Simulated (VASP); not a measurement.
Set up this calculation in VASP 6.6.1, as the native input.

```yaml
Task: single point
Functional: PBE
Potentials_or_basis: VASP PAW PBE potentials, release 64 (B, N, H)
Cutoff: 520 eV
k_mesh: 2 × 2 × 1
Occupations: gaussian, width 0.02 eV
Spin: no spin polarisation
Dipole_correction: no
Further_INCAR_settings: LREAL = Auto; ALGO = Fast; EDIFF = 1e-07; NBANDS = 55
```

The structure of B9HN10 lies in POSCAR:

```
B9HN10
1.0
    7.5300000000      0.0000000000      0.0000000000
   -3.7650000000      6.5211710000      0.0000000000
    0.0000000000      0.0000000000     13.0000000000
B N H
9 10 1
Direct
   -0.0057096685      0.0105112093      0.0748843766
   -0.0048335513      0.3443753781      0.0755870762
    0.0055229574      0.6842958023      0.0744947981
    0.3132241590     -0.0056598816      0.0819287015
    0.3252106499      0.3429259638      0.0764636277
    0.3220575926      0.6821454627      0.0772386871
    0.6658519913      0.0057702299      0.0830054607
    0.6670047371      0.3542949486      0.0796874232
    0.6631904726      0.6794648778      0.0746113188
    0.2149253186      0.1215197167      0.0775232163
    0.2149530960      0.4541903909      0.0754461475
    0.2242615626      0.7937098700      0.0165168941
    0.5502185100      0.1216944997      0.1038959930
    0.5498437777      0.4554127639      0.0756428392
    0.5510652918      0.7898860884      0.0790048937
    0.8830218542      0.1218216767      0.0766182072
    0.8836714930      0.4551958592      0.0739657174
    0.8835676802      0.7901285733      0.0733051897
    0.2106561232      0.7846119183      0.1398619205
    0.5489628224      1.1248161820      0.1833944916
```

The cell was built by a generator and needn't be a form met in nature.

These files were run (other wordings do the same):

INCAR

```
SYSTEM = B9HN10
PREC = Accurate
ENCUT = 520
EDIFF = 1E-7
ISMEAR = 0
SIGMA = 0.02
LREAL = Auto
LASPH = .TRUE.
NELM = 80
ALGO = Fast
ISIF = 2
LWAVE = .FALSE.
LCHARG = .TRUE.
GGA = PE
LELF = .TRUE.
LVHAR = .TRUE.
NBANDS = 55
```

KPOINTS

```
regular mesh
0
G
  2 2 1
  0 0 0
```

Potentials or basis: VASP PAW PBE potentials, release 64 (B, N, H).

Launch:

```sh
$ cat potpaw_PBE.64/B/POTCAR potpaw_PBE.64/N/POTCAR potpaw_PBE.64/H/POTCAR > POTCAR
$ mpirun -np 1 vasp_std > vasp.out
```

Results of the run:

```json
{
 "Largest force": "0.104 eV/Å",
 "Band gap on the k mesh": "3.83 eV, indirect (least direct gap 3.88 eV)"
}
```

Caveat: the k mesh is coarse (spacing up to 0.48 Å⁻¹), so the values aren't converged.

It took 3.7 min on 1 thread of Intel(R) Xeon(R) Platinum 8488C (Sapphire Rapids), with other jobs on the host, peak memory 0.72 GiB.
